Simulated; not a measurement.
Level of theory: DFT PBE, scalar-relativistic, plane waves, PAW. Settings: cutoff 420 eV, Γ-centred meshes spaced at most about 0.3 Å⁻¹, and about 0.25 Å⁻¹ or finer for metals (2π included), Gaussian smearing. No spin polarisation in the final relaxations.

Temperature and zero-point effects are left out.

Two relaxed structures of KTaO₂:

A.

```
K Ta O
1.0
     3.00573    0.00000    0.00000
    -1.50286    2.60304    0.00000
     0.00000    0.00000   13.28147
K Ta O
2 2 4
Direct
  0.00000 0.00000 0.00000
  0.00000 0.00000 0.50000
  0.00000 0.00000 0.25000
  0.00000 0.00000 0.75000
  0.33333 0.66667 0.15134
  0.33333 0.66667 0.34866
  0.66667 0.33333 0.65134
  0.66667 0.33333 0.84866
```

B.

```
K Ta O
1.0
     3.03110    0.00000    0.00000
    -1.51555    2.62501    0.00000
     0.00000    0.00000   13.04334
K Ta O
2 2 4
Direct
  0.66667 0.33333 0.25000
  0.33333 0.66667 0.75000
  0.00000 0.00000 0.50000
  0.00000 0.00000 0.00000
  0.33333 0.66667 0.39893
  0.66667 0.33333 0.60107
  0.66667 0.33333 0.89893
  0.33333 0.66667 0.10107
```

Task: Which form is favoured at zero pressure, and by what margin per atom?

Result: A is lower, by 200 meV/atom. A has space group P6_3/mmc (No. 194), 13.0 Å³/atom and a gap of 1.19 eV on its mesh; B has space group P6_3/mmc (No. 194), 13.0 Å³/atom and no gap. Counting O atoms around K and Ta (those within 1.25 times the shortest such distance or 1.15 times the sum of covalent radii, 1.27 where that leaves under three), A and B both have K 6, Ta 6. Both come from invented guesses.

These runs have no spin–orbit coupling, which can matter for Ta. Kohn–Sham gaps at this level usually fall short of measured ones. Cells relaxed within their symmetry can be saddle points.

The two forms share a sixfold oxygen count but swap the coordination geometry. In A, Ta sits in a trigonal prism and K in an octahedron, while in B it is the other way round. With K⁺ and O²⁻, Ta is formally Ta³⁺, d². A prismatic field splits off a single d level, mainly d_z² with some in-plane d character, which two electrons can just fill; this accounts for the gap of 1.19 eV in A. In octahedral coordination the same electrons only partly fill the t₂g-derived bands, so B is metallic. This band filling is probably the main source of the 200 meV/atom preference for A, although the changed K site and interlayer stacking also contribute. The nearly equal volumes suggest that moderate pressure would do little to reverse the order. With only one Ta per layer in the cell, B cannot form the in-plane metal–metal clusters that often stabilise partly filled t₂g layers, so the margin over a distorted octahedral form remains open.

Cost: of two of the runs behind this (PBE cell relaxation; inputs of 8 atoms), the shorter took 61 s of wall time and the longer 2.7 min, on one thread of Intel Xeon at 2.5 GHz (Skylake/Cascade Lake). Launch command: `dft run input.yaml --threads 1 --pin off --max-ram 2560MiB --backend cpu --events-out ev --progress --plain --runs-dir out`. The hosts were shared with other jobs. The program was a development build.
